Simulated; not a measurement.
Calculated ¹⁸¹Ta nuclear quadrupole resonance for Ta2O5 at a changed volume

Cell: an entry of the Crystallography Open Database (COD), relaxed with PBE at fixed cell and then changed (volume scaled by 0.96, ions relaxed).

Space group Pccm (No. 49); a = 3.6273, b = 6.1330, c = 7.6887 Å.

```csv
site,Wyckoff,site symmetry,x,y,z
Ta1,2b,..2/m,0.5000,0.5000,0.5000
Ta3,2a,..2/m,0.0000,0.0000,0.5000
O5,4q,..m,0.9991,0.6775,0.5000
O9,2h,222,0.5000,0.5000,0.7500
O11,2d,..2/m,0.5000,0.0000,0.5000
O13,2e,222,0.0000,0.0000,0.7500
```

One atom of each set is listed.

Method: Kohn–Sham DFT, PBE, plane waves and PAW, scalar-relativistic, 420 eV cutoff, Γ-centred 7×4×3 k-points, Fermi–Dirac smearing 0.02 eV.

¹⁸¹Ta: I = 7/2, Q = 3170 mb (year-2017 value). Static lattice, zero field.

Q: At which frequencies do the ¹⁸¹Ta NQR lines lie?

A: For I = 7/2 and η = 0 the lines are |C_Q|/14 times 1, 2 and 3; η shifts the lowest up most. At large η the states mix, and weaker lines appear at sums of the main ones; lines under 5 % of the strongest are left out.

| site | atoms | V_zz (10²¹ V/m²) | C_Q (MHz) | η | line frequencies (MHz) |
| --- | --- | --- | --- | --- | --- |
| Ta1 | 2 | 76.4 | 5859 | 0.75 | 761.0, 906.7, 1181, 1668 |
| Ta3 | 2 | 51.6 | 3953 | 0.95 | 527.1, 730.4, 764.2 |

This high-symmetry form of Ta2O5 is unstable when cold, to bending of the straight metal–oxygen–metal chains of this idealised model. The symmetry of the cell holds that distortion back, wholly or in part, and it would change the field gradients, the more the larger the distortion. Without spin–orbit coupling the gradients at and beside Ta can be off by some per cent, at some sites by more. With these PAW files V_zz is typically within 2 to 3 % of all-electron values, but misses above 10 % occur on Ta. With a gap of 0.5 eV on this mesh, the gradients can still move by some per cent as the k-mesh gets denser. At this changed cell the PBE pressure is 20 GPa.

Timing: the run behind this (14 atoms in its input) needed 16 s on 4 threads of Arm Neoverse V1, with a peak memory of 0.72 GiB. Launch command: `dft run input.yaml --threads 4 --pin off --max-ram 8192MiB --backend cpu --events-out ev --progress --plain --runs-dir out`. The host was shared with other jobs. The program was a development build.
